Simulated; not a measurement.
**CdCu2SnTe4, a known structure type with other elements, at an estimated volume**

```
Te Sn Cd Cu
1.0
     0.00000    6.13916    0.00000
     6.13916    0.00000    0.00000
     3.06958    3.06958   -6.00051
Te Sn Cd Cu
4 1 1 2
Direct
  0.39975 0.39975 0.72470
  0.60025 0.12445 0.27530
  0.87555 0.87555 0.72470
  0.12445 0.60025 0.27530
  0.50000 0.50000 0.00000
  0.00000 0.00000 0.00000
  0.75000 0.25000 0.50000
  0.25000 0.75000 0.50000
```

Level: PBE, no spin polarisation; 420 eV; 6×6×6 Γ-centred mesh; fermi-dirac occupations (width 0.1 eV); the program, fixed geometry.

Band edges: Within 0.7 eV of the edges, the states project mainly on Te p (60 %) and Cu d (32 %) below the gap and on Te p (45 %) and Sn s (23 %) above it.
Contacts: Te–Cu at 2.56 Å: least valence density 0.41 e/Å³ and ELF 0.33 there. Te–Sn at 2.64 Å: least valence density 0.50 e/Å³ and ELF 0.60 there. Te–Cd at 2.81 Å: least valence density 0.34 e/Å³ and ELF 0.39 there. These are pseudo-fields; inside the PAW spheres they differ from the all-electron ones.
Stress: The pressure is 6.2 GPa (compression positive), so with the atoms held at these fractions the cell would first expand; the forces are large, so a full relaxation may end otherwise.
Electronic structure: The gap is 0.31 eV, direct at the points sampled. A semilocal functional usually gives too small a gap.

Origin: a known structure type with other elements, at an estimated volume, so it need not be a known compound. Caveats: no spin-orbit coupling, which can shift this gap by tenths of an eV.

The run behind this (8 atoms in its input) took 3.3 min of wall time on one thread (processor not recorded). The program was a development build.
